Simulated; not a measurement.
Input and command of a calculation (plane waves; scalar-relativistic PAW potentials unless the input names others):

```yaml
crystal:
  lattice:
    - [4.4757997672, 0.0, 0.0]
    - [-2.2378998836, 3.8761563007, 0.0]
    - [0.0, 0.0, 7.1494027281]
  atoms:
    - { symbol: Be, position: [0.0, 0.0, 0.25] }
    - { symbol: Be, position: [0.0, 0.0, 0.75] }
    - { symbol: Be, position: [0.3333333333, 0.6666666667, 0.6044211671] }
    - { symbol: Be, position: [0.6666666667, 0.3333333333, 0.1044211671] }
    - { symbol: Be, position: [0.3333333333, 0.6666666667, 0.8955788329] }
    - { symbol: Be, position: [0.6666666667, 0.3333333333, 0.3955788329] }
    - { symbol: Te, position: [0.3333333333, 0.6666666667, 0.25] }
    - { symbol: Te, position: [0.6666666667, 0.3333333333, 0.75] }
basis:
  ecutwfc: 500
kpoints:
  mp_grid: { grid: [12, 12, 6] }
hamiltonian:
  xc: r2scan
  dispersion: d4
scf:
  occupations: { method: gaussian, width: 0.1 }
output:
  forces: true
  eigenvalues: true
  stress: true
```

```bash
dft run input.yaml --threads 1 --pin off --max-ram 2560MiB --backend cpu --events-out ev --progress --plain --runs-dir out
```

Abridged log:
```
Pseudopotentials: kind: paw
Pseudopotential: Be, paw, valence charge 2, recommended cutoff 500 eV (meta_gga)
Pseudopotential: Te, paw, valence charge 16, recommended cutoff 500 eV (meta_gga)
Functional definition: r2SCAN
Crystal: 8 atoms, lattice volume = 124.034 Å³
Basis set: ecut = 500 eV, 3141 PW (Γ), exchange–correlation on 144×144×216 points (64 copies of the dense FFT grid, shifted against one another)
Bands: 30, of which v1, the nominal top of the filled ones, is band 22 counted from 1 (21 counted from 0)
Symmetry: 24 space group operations
Space group: P63/mmc (ITA 194), of the structure as read, at distance tolerance 5.0e-5 Å
k-points: 76 of 864
Initial density: superposition of atomic densities (neutral atoms: chi_scale 0, normalization atom), corrected by the library's trained network
Initial wavefunctions: pseudopotential atomic-orbital guess
Functional: x = r2scan, c = r2scan; τ floored in thin density (d = 2e-4 eV/Å³)
SCF iter   1: F=—  HF=-14541.218781 eV  |F-HF|=—  |Δ(HF+E_count)|=         —  Δρ=4.97e-3  dr2=5.35e-2  dr2_τ=6.52e-2  ethr=1.77e-3  ⟨swp⟩=9.2  Hψ=12818  notcnv=0
SCF iter   2: F=—  HF=-14541.268147 eV  |F-HF|=—  |Δ(HF+E_count)|=   4.94e-2  Δρ=3.45e-3  dr2=2.31e-2  dr2_τ=1.18e-4  ethr=1.22e-4  ⟨swp⟩=2.0  Hψ=4090  notcnv=0  defer=176
SCF iter   3: F=—  HF=-14541.265683 eV  |F-HF|=—  |Δ(HF+E_count)|=   2.46e-3  Δρ=6.58e-4  dr2=5.31e-4  dr2_τ=4.32e-5  ethr=5.25e-5  ⟨swp⟩=2.0  Hψ=2878  notcnv=0  defer=176
SCF iter   4: F=—  HF=-14541.265564 eV  |F-HF|=—  |Δ(HF+E_count)|=   1.19e-4  Δρ=3.27e-4  dr2=8.67e-5  dr2_τ=7.02e-6  ethr=1.21e-6  ⟨swp⟩=2.3  Hψ=3804  notcnv=0  defer=176
SCF iter   5: F=—  HF=-14541.265648 eV  |F-HF|=—  |Δ(HF+E_count)|=   8.38e-5  Δρ=6.81e-5  dr2=4.76e-6  dr2_τ=1.14e-7  ethr=1.97e-7  ⟨swp⟩=2.0  Hψ=3791  notcnv=0  defer=176
SCF iter   6: F=—  HF=-14541.265653 eV  |F-HF|=—  |Δ(HF+E_count)|=   4.70e-6  Δρ=1.54e-5  dr2=2.71e-7  dr2_τ=2.14e-9  ethr=1.08e-8  ⟨swp⟩=2.0  Hψ=3031  notcnv=0  defer=176
SCF iter   7: F=-14541.265653 eV  HF=-14541.265653 eV  |F-HF|=2.69e-9  |Δ(HF+E_count)|=   2.39e-7  Δρ=3.91e-6  dr2=1.98e-8  dr2_τ=2.30e-10  ethr=2.27e-10  ⟨swp⟩=10.1  Hψ=10178  notcnv=0
SCF 1 converged in 7 iterations: F = -14541.265653 eV  dr2 = 1.98e-8
SCF converged after 7 iterations
Free energy (F): -14541.265653 eV
Harris-Foulkes:  -14541.265653 eV  (|F-HF|=2.69e-9)
Internal energy: -14541.251307 eV  (E = F + TS)
E sigma→0 (E₀):  -14541.258480 eV
Entropy (-TS):   -0.014346 eV (-1.793 meV/atom)
Fermi energy:    8.776265 eV
  E_disp       = -0.760412  (pairwise vdW)
--- Forces (eV/Å), atoms counted from 1 ---
  atom   1  Be     0.00000000     0.00000000     0.00000000
  atom   2  Be     0.00000000     0.00000000     0.00000000
  atom   3  Be     0.00000000     0.00000000     0.00095279
  atom   4  Be     0.00000000     0.00000000     0.00095279
  atom   5  Be     0.00000000     0.00000000    -0.00095279
  atom   6  Be     0.00000000     0.00000000    -0.00095279
  atom   7  Te     0.00000000     0.00000000     0.00000000
  atom   8  Te     0.00000000     0.00000000     0.00000000
--- Stress (GPa, compression-positive) ---
       -0.930703       0.000000       0.000000
        0.000000      -0.930703       0.000000
        0.000000       0.000000      -0.904355
  P = ⅓ Tr σ = -0.9219 GPa (-9.219 kbar)
```

Apart from outputs, empty bands and the relaxation, which only the reference makes, the input differs from a reference run on usual settings in hamiltonian.dispersion: not typed → "d4". The reference, at the same geometry, ended its own course with pressure -0.01 GPa, largest force 0.000 eV/Å, no gap on the mesh. This run converged in 7 SCF iterations with an energy at zero smearing 95.05 meV/atom below the reference's (the Hamiltonian itself differs), pressure -0.92 GPa, largest force 0.001 eV/Å, no gap on the mesh.

It took 29 s on 1 thread of Intel(R) Xeon(R) Processor @ 2.70GHz (shared host), peak memory 0.84 GiB.